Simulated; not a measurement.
## CdP₃: from a trial structure to a relaxed crystal

Computed with DFT PBE, scalar-relativistic, plane waves, PAW. Cutoff 420 eV, Γ-centred k mesh, Gaussian smearing, no spin polarisation in the final step.

CdP₃ was placed on the BiF3 (D0_3) structure type (Fm-3m, No. 225), with Cd in place of Bi, P in place of F, at a guessed volume.

```xyz
4
Lattice="0.0000 3.5077 3.5077 3.5077 0.0000 3.5077 3.5077 3.5077 0.0000" Properties=species:S:1:pos:R:3 pbc="T T T"
Cd    0.0000    0.0000    0.0000
P     3.5077    3.5077    3.5077
P     1.7538    1.7538    1.7538
P     5.2615    5.2615    5.2615
```

Cell and atoms relax at zero pressure; the relaxation can't lower the symmetry of the start. After a coarse first stage the cell is made exact in the group found at 0.06 Å.

The zero of energy is the elements' standard structures at the same level; no fitted shifts are applied.

(1) Describe the relaxed structure.

(2) What are its volume, energy, density and gap?

Results:

(1) It keeps Fm-3m (No. 225). The result has the BiF3 (D0_3) structure. Conventional cell: a = 6.493 Å. Cd is coordinated by 8 P at 2.81 Å and 6 P at 3.25 Å; P on Wyckoff site b (1 atom of the primitive cell) is coordinated by 8 P at 2.81 Å and 6 Cd at 3.25 Å; P on Wyckoff site c (2 atoms of the primitive cell) has 4 Cd at 2.81 Å, 4 P at 2.81 Å and 6 P at 3.25 Å.

```
Cd P
1.0
     0.00000    3.24630    3.24630
     3.24630    0.00000    3.24630
     3.24630    3.24630    0.00000
Cd P
1 3
Direct
  0.00000 0.00000 0.00000
  0.50000 0.50000 0.50000
  0.25000 0.25000 0.25000
  0.75000 0.75000 0.75000
```

(2) The volume per atom is 17.11 Å³. The density is 4.98 g/cm³. The energy over the elements is 0.67 eV/atom. The gap on the 12×12×12 mesh is 0 eV (a metal).

The final run used a 12×12×12 mesh on its 4-atom cell and 0.10 eV smearing. For metals, differences of a few meV/atom aren't resolved. Symmetry constrained the relaxation, so the result can be a saddle point. The steps took about 40 core-seconds in all.

Cost: 4 runs of about 0.7 core-minutes in all, on Arm Neoverse V1 (shared hosts).